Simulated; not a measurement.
# AlN: a single-point run

Aim: a sound single-point run of AlN. The structure is shown as the input types it. The cell is built on a prototype (rocksalt) and needn't be the phase found in nature.

Computed with an electronic-structure code (density functional or hybrid calculation with the settings of its input, plane waves (as first typed), unless a step's input says otherwise).

3 further runs of the same task are left out: 1 for a known fault of the program, 2 that didn't finish.

### Step 1. The starting structure

Symmetry: Fm-3m, No. 225, cubic system. Conventional cell: a = 4.038 Å, b = 4.038 Å, c = 4.038 Å, α = 90.00°, β = 90.00°, γ = 90.00°. Al (site symmetry m-3m) is surrounded by 6 N at 2.02 Å. Around N (site symmetry m-3m) lie 6 Al at 2.02 Å.

Structure file:

```
Al N
1.0
     0.00000    2.01887    2.01887
     2.01887    0.00000    2.01887
     2.01887    2.01887    0.00000
Al N
1 1
Cartesian
  0.0000 0.0000 0.0000
  2.0189 2.0189 2.0189
```

### Step 2. The run

The input, input.yaml:

```yaml
crystal:
  lattice:
    - [0.0, 2.0188684454, 2.0188684454]
    - [2.0188684454, 0.0, 2.0188684454]
    - [2.0188684454, 2.0188684454, 0.0]
  atoms:
    - { symbol: Al, position: [0.0, 0.0, 0.0] }
    - { symbol: "N", position: [0.5, 0.5, 0.5] }
kpoints:
  mp_grid: { grid: [8, 8, 8] }
hamiltonian:
  xc: pbe
scf:
  occupations: { method: methfessel_paxton, width: 4 }
  n_extra_bands: 4
output:
  forces: true
  stress: true
  eigenvalues: true
```

Launch:

```sh
> dft run input.yaml --threads 4 --pin off --max-ram 3686MiB --backend cpu --events-out ev --progress --plain --runs-dir out
```

What happens when this is run?

This run ends as converged. Convergence says nothing about whether the input makes sense.

Look at the input: scf.occupations.method is methfessel_paxton; scf.occupations.width is 4. A smearing this wide moves electrons out of filled levels into empty ones.

Run again and compare: delete scf.occupations.width (the default then holds) and set scf.occupations.method to fixed.

Of two timed runs behind this (inputs of 2 atoms), the shorter took 0.17 s of wall time and the longer 0.19 s, on 4 threads (processor not recorded). Among them: PBE single point, 0.17 s. The program was a development build.
